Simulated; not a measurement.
**Stability test of a TiAs cell**

These are results of DFT PBE, scalar-relativistic, plane waves, PAW, not measurements. Settings: cutoff 420 eV, Γ-centred mesh 18×18×16 on the computed 2-atom cell, Gaussian smearing of 0.10 eV; no spin polarisation.

The cell below (2 atoms, P-6m2 (No. 187)) is relaxed within its symmetry. It is a trial structure, and others of TiAs can lie lower.

```yaml
crystal:
  lattice:
    - [3.47468, 0.00000, 0.00000]
    - [-1.73734, 3.00917, 0.00000]
    - [0.00000, 0.00000, 3.36649]
  atoms:
    - { symbol: Ti, position: [0.00000, 0.00000, 0.00000] }
    - { symbol: As, position: [0.66667, 0.33333, 0.50000] }
```

For the test a repeat of it with 8 atoms was strained at random by about 1.5 %, the atoms were moved at random (σ = 0.10 Å), and all was relaxed without symmetry on a coarse k mesh with 0.1 eV smearing.

For metals, differences of a few meV/atom aren't resolved.

**Question.** What happens?

**Answer.** It returns to P-6m2 (No. 187), within 1 meV/atom of the start's energy. No instability shows in this cell, though one random start can't exclude a very soft mode.

Cost: 3 runs of about 12 core-minutes in all, on Arm Neoverse V1 (shared hosts).